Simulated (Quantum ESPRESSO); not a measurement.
# GaP (F-43m): modes at Γ and the response to a field, part 3 of 5

Aim: the zone-centre modes of GaP (F-43m).

Quantum ESPRESSO 7.5; DFT PBE, scalar-relativistic, plane waves, GBRV ultrasoft pseudopotentials.

So far, gap on the k-mesh (eV): step 2 (a probe with smearing) 1.66; step 3 (relaxing the cell and atoms) 1.59.

### 7. Check by a frozen phonon

The atoms are moved along one mode, by 0.015 Å at most in any Cartesian component, and the restoring forces give its frequency without the response code: a check of the response kernel of this functional.

File frozen.in:

```
&CONTROL
  calculation = 'scf'
  prefix      = 'x'
  outdir      = './tmp'
  pseudo_dir  = './pseudo'
  tprnfor     = .true.
/
&SYSTEM
  ibrav       = 2
  celldm(1)   = 10.39717297
  nat         = 2
  ntyp        = 2
  ecutwfc     = 55.0
  ecutrho     = 440.0
  occupations = 'fixed'
  nbnd        = 14
/
&ELECTRONS
  conv_thr         = 1.0d-11
  mixing_beta      = 0.7
  electron_maxstep = 100
/
ATOMIC_SPECIES
 Ga     69.7230  Ga.upf
 P      30.9738  P.upf
ATOMIC_POSITIONS crystal
 Ga     0.001211123  -0.001211123   0.001211123
 P      0.247273692   0.252726308   0.247273692
K_POINTS automatic
 8 8 8 0 0 0
```

Launch:

```
> OMP_NUM_THREADS=1 mpirun -n 4 pw.x -nk 4 -in frozen.in > frozen.out
```

The program printed:

```text
[banners, grids, parts of the stress and lines that vanish by symmetry left out]
[banner, memory and clock lines left out]
Program PWSCF v.7.5

     G-vector sticks info

     bravais-lattice index     =            2
     lattice parameter (alat)  =      10.3972  a.u.
     unit-cell volume          =     280.9867 (a.u.)^3
     number of atoms/cell      =            2
     number of atomic types    =            2
     number of electrons       =        24.00
     number of Kohn-Sham states=           14
     kinetic-energy cutoff     =      55.0000  Ry
     charge density cutoff     =     440.0000  Ry
     scf convergence threshold =      1.0E-11
     mixing beta               =       0.7000
     number of iterations used =            8  plain     mixing
     Exchange-correlation=  SLA  PW   PBX  PBC
                           (   1   4   3   4   0   0   0)

     celldm(1)=  10.397173  celldm(2)=   0.000000  celldm(3)=   0.000000
     celldm(4)=   0.000000  celldm(5)=   0.000000  celldm(6)=   0.000000

     crystal axes: (cart. coord. in units of alat)
               a(1) = (  -0.500000   0.000000   0.500000 )
               a(2) = (   0.000000   0.500000   0.500000 )
               a(3) = (  -0.500000   0.500000   0.000000 )

     reciprocal axes: (cart. coord. in units 2 pi/alat)
               b(1) = ( -1.000000 -1.000000  1.000000 )
               b(2) = (  1.000000  1.000000  1.000000 )
               b(3) = ( -1.000000  1.000000 -1.000000 )

     PseudoPot. # 1 for Ga read from file:
     ./pseudo/Ga.upf
     Pseudo is Ultrasoft + core correction, Zval = 19.0
     Using radial grid of  871 points,  6 beta functions with:
                l(1) =   0
                l(2) =   0
                l(3) =   1
                l(4) =   1
                l(5) =   2
                l(6) =   2
     Q(r) pseudized with  8 coefficients,  rinner =    1.250   1.250   1.250
                                                       1.250   1.250

     PseudoPot. # 2 for P  read from file:
     ./pseudo/P.upf
     Pseudo is Ultrasoft + core correction, Zval =  5.0
     Using radial grid of  903 points,  6 beta functions with:
                l(1) =   0
                l(2) =   0
                l(3) =   1
                l(4) =   1
                l(5) =   2
                l(6) =   2
     Q(r) pseudized with  8 coefficients,  rinner =    1.300   1.300   1.300
                                                       1.300   1.300

     atomic species   valence    mass     pseudopotential
     Ga               19.00    69.72300     Ga( 1.00)
     P                 5.00    30.97380     P ( 1.00)

      4 Sym. Ops. (no inversion) found

   Cartesian axes

     site n.     atom                  positions (alat units)
         1        Ga     tau(   1) = (  -0.0012111   0.0000000   0.0000000  )
         2        P      tau(   2) = (  -0.2472737   0.2500000   0.2500000  )

     number of k points=    95
                       cart. coord. in units 2pi/alat
        k(    1) = (   0.0000000   0.0000000   0.0000000), wk =   0.0039062
        k(    2) = (  -0.1250000   0.1250000  -0.1250000), wk =   0.0156250
        k(    3) = (  -0.2500000   0.2500000  -0.2500000), wk =   0.0156250
        [... further k-points left out ...]

     Dense  grid:    43895 G-vectors     FFT dimensions: (  50,  50,  50)

     Smooth grid:    15473 G-vectors     FFT dimensions: (  36,  36,  36)

     Initial potential from superposition of free atoms

     starting charge      22.9998, renormalised to      24.0000
     Starting wfcs are   16 randomized atomic wfcs

     per-process dynamical memory:    62.1 Mb

     Self-consistent Calculation

     iteration #  1     ecut=    55.00 Ry     beta= 0.70
     Davidson diagonalization with overlap
     ethr =  1.00E-02,  avg # of iterations =  3.2

     total energy              =    -426.29892111 Ry
     estimated scf accuracy    <       6.98879726 Ry

     iteration #  2     ecut=    55.00 Ry     beta= 0.70
     Davidson diagonalization with overlap
     ethr =  1.00E-02,  avg # of iterations =  3.0

     total energy              =    -430.17256532 Ry
     estimated scf accuracy    <       7.00594252 Ry

     iteration #  3     ecut=    55.00 Ry     beta= 0.70
     Davidson diagonalization with overlap
     ethr =  1.00E-02,  avg # of iterations =  2.1

     total energy              =    -430.93719024 Ry
     estimated scf accuracy    <       0.47302234 Ry

     iteration #  4     ecut=    55.00 Ry     beta= 0.70
     Davidson diagonalization with overlap
     ethr =  1.97E-03,  avg # of iterations =  1.9

     total energy              =    -430.89851707 Ry
     estimated scf accuracy    <       0.12957352 Ry

     iteration #  5     ecut=    55.00 Ry     beta= 0.70
     Davidson diagonalization with overlap
     ethr =  5.40E-04,  avg # of iterations =  2.0

     total energy              =    -430.92255867 Ry
     estimated scf accuracy    <       0.00231392 Ry

     iteration #  6     ecut=    55.00 Ry     beta= 0.70
     Davidson diagonalization with overlap
     ethr =  9.64E-06,  avg # of iterations =  6.1

     total energy              =    -430.92387186 Ry
     estimated scf accuracy    <       0.00014786 Ry

     iteration #  7     ecut=    55.00 Ry     beta= 0.70
     Davidson diagonalization with overlap
     ethr =  6.16E-07,  avg # of iterations =  3.9

     total energy              =    -430.92391367 Ry
     estimated scf accuracy    <       0.00006286 Ry

     iteration #  8     ecut=    55.00 Ry     beta= 0.70
     Davidson diagonalization with overlap
     ethr =  2.62E-07,  avg # of iterations =  2.4

     total energy              =    -430.92390875 Ry
     estimated scf accuracy    <       0.00003571 Ry

     iteration #  9     ecut=    55.00 Ry     beta= 0.70
     Davidson diagonalization with overlap
     ethr =  1.49E-07,  avg # of iterations =  2.1

     total energy              =    -430.92391625 Ry
     estimated scf accuracy    <       0.00000094 Ry

     iteration # 10     ecut=    55.00 Ry     beta= 0.70
     Davidson diagonalization with overlap
     ethr =  3.91E-09,  avg # of iterations =  6.2

     total energy              =    -430.92391726 Ry
     estimated scf accuracy    <       0.00000022 Ry

     iteration # 11     ecut=    55.00 Ry     beta= 0.70
     Davidson diagonalization with overlap
     ethr =  9.29E-10,  avg # of iterations =  2.8

     total energy              =    -430.92391731 Ry
     estimated scf accuracy    <          7.6E-09 Ry

     iteration # 12     ecut=    55.00 Ry     beta= 0.70
     Davidson diagonalization with overlap
     ethr =  3.15E-11,  avg # of iterations =  5.2

     total energy              =    -430.92391732 Ry
     estimated scf accuracy    <          6.2E-10 Ry

     iteration # 13     ecut=    55.00 Ry     beta= 0.70
     Davidson diagonalization with overlap
     ethr =  2.58E-12,  avg # of iterations =  4.0

     End of self-consistent calculation

          k = 0.0000 0.0000 0.0000 (  1917 PWs)   bands (ev):

   -86.6458 -86.6446 -86.6432  -7.0841  -7.0813  -7.0776  -6.9887  -6.9886
    -4.9317   7.2898   7.3562   7.4183   8.9488  11.2472

          k =-0.1250 0.1250-0.1250 (  1940 PWs)   bands (ev):

   -86.6458 -86.6446 -86.6432  -7.0920  -7.0798  -7.0755  -6.9887  -6.9886
    -4.7365   5.7649   7.0750   7.1625   9.6346  11.5588

     [... levels at further k-points left out ...]

     highest occupied, lowest unoccupied level (ev):     7.4183    8.9189

!    total energy              =    -430.92391732 Ry
     estimated scf accuracy    <          7.6E-12 Ry

     The total energy is the sum of the following terms:
     one-electron contribution =    -399.43054113 Ry
     hartree contribution      =     207.85083457 Ry
     xc contribution           =     -54.47665804 Ry
     ewald contribution        =    -184.86755272 Ry

     convergence has been achieved in  13 iterations

     Forces acting on atoms (cartesian axes, Ry/au):

     atom    1 type  1   force =     0.00792494    0.00000000   -0.00000000
     atom    2 type  2   force =    -0.00792494   -0.00000000    0.00000000

     Total force =     0.011208     Total SCF correction =     0.000003

     XML data file, charge density, pseudopotentials, collected wavefunctions
```

Elapsed: 14 s, on 4 MPI ranks of Intel Xeon Platinum 8375C at 2.90GHz (Ice Lake), shared host; 55 s of CPU time.

Read from the output:

```
gap on the k-mesh              : 1.501 eV
frequency from the forces      : 345.3 cm⁻¹
frequency from linear response : 345.4 cm⁻¹
```

The forces give 345.3 cm⁻¹ against 345.4 cm⁻¹ from linear response after the sum rule.

### 8. The LO-TO splitting (1 0 0)

A longitudinal polar mode sets up a macroscopic field that stiffens it; the term hangs on the direction from which q goes to zero.

File dynmat.in:

```
&INPUT
  fildyn = 'g.dyn'
  asr    = 'simple'
  fileig = 'dynmat.eig'
  q(1)   = 1.0
  q(2)   = 0.0
  q(3)   = 0.0
/
```

Launch:

```
> dynmat.x -in dynmat.in > dynmat.out
```

The program printed:

```text
[banner, memory and clock lines left out]
Program DYNMAT v.7.5

     Reading Dynamical Matrix from file g.dyn
     ...Force constants read
     ...epsilon and Z* read

     Polarizability (A^3 units)
     multiply by 0.220969 for Clausius-Mossotti correction
        35.044932   -0.000000   -0.000000
        -0.000000   35.044932    0.000000
        -0.000000   -0.000000   35.044932

     IR activities are in (D/A)^2/amu units

# mode   [cm-1]    [THz]      IR
    1     -0.00   -0.0000    0.0000
    2      0.00    0.0000    0.0000
    3      0.00    0.0000    0.0000
    4    345.44   10.3560    5.4547
    5    345.44   10.3560    5.4547
    6    378.77   11.3551    5.4547
```

Elapsed: 0.55 s, on 1 thread.

Numbers from this step:

* highest mode moved by the LO-TO term: 378.8 cm⁻¹

Zone-centre frequencies as printed; negative means imaginary. Modes:

```
mode  frequency (cm⁻¹)
   1                 0
   2                 0
   3                 0
   4             345.4
   5             345.4
   6             378.8
```

The field moves one mode, from 345 to 379 cm⁻¹; the others stay.

### 9. Self-consistent run for the response, volume × 0.94

Bonds stiffen under compression, so frequencies follow the volume; the atoms are not relaxed anew.

File scf.in:

```
&CONTROL
  calculation = 'scf'
  prefix      = 'x'
  outdir      = './tmp'
  pseudo_dir  = './pseudo'
  tprnfor     = .true.
  tstress     = .true.
/
&SYSTEM
  ibrav       = 2
  celldm(1)   = 10.18492622
  nat         = 2
  ntyp        = 2
  ecutwfc     = 55.0
  ecutrho     = 440.0
  occupations = 'fixed'
  nbnd        = 14
/
&ELECTRONS
  conv_thr         = 1.0d-12
  mixing_beta      = 0.7
  electron_maxstep = 100
/
ATOMIC_SPECIES
 Ga     69.7230  Ga.upf
 P      30.9738  P.upf
ATOMIC_POSITIONS crystal
 Ga     0.000000000   0.000000000   0.000000000
 P      0.250000000   0.250000000   0.250000000
K_POINTS automatic
 8 8 8 0 0 0
```

Launch:

```
> OMP_NUM_THREADS=1 mpirun -n 4 pw.x -nk 4 -in scf.in > scf.out
```

The program printed:

```text
[banners, grids, parts of the stress and lines that vanish by symmetry left out]
[banner, memory and clock lines left out]
Program PWSCF v.7.5

[...]
kinetic-energy cutoff     =      55.0000  Ry
     charge density cutoff     =     440.0000  Ry
     scf convergence threshold =      1.0E-12
[...]
Exchange-correlation=  SLA  PW   PBX  PBC
                           (   1   4   3   4   0   0   0)
[...]
24 Sym. Ops. (no inversion) found
[...]
number of k points=    29
[...]
End of self-consistent calculation
[...]
highest occupied, lowest unoccupied level (ev):     8.1786    9.7646
!    total energy              =    -430.92086396 Ry
[...]
convergence has been achieved in  17 iterations
[...]
atom    1 type  1   force =    -0.00000000    0.00000000    0.00000000
     atom    2 type  2   force =     0.00000000    0.00000000   -0.00000000
     Total force =     0.000000     Total SCF correction =     0.000000
[...]
total   stress  (Ry/bohr**3)                   (kbar)     P=       56.72
[...]
XML data file, charge density, pseudopotentials, collected wavefunctions
```

Wall time 8.8 s (4 MPI ranks).

Read from the output:

| Property | Result |
| --- | --- |
| volume per atom | 19.57 Å³ |
| pressure | 5.672 GPa |
| gap on the k-mesh | 1.586 eV |

(Continued in part 4 of 5.)

[Host names and launcher messages were left out of these logs when they were recorded.]

[Logs are printed without paths, hosts, clocks, repeated set-up lines and the standing remarks that a program may print on its own settings, such as how far it seeks lower states.]

[Hosts, paths, dates, database ids (printed as entryN), source tags and the programs' standing remarks are cut or masked in the printed files.]
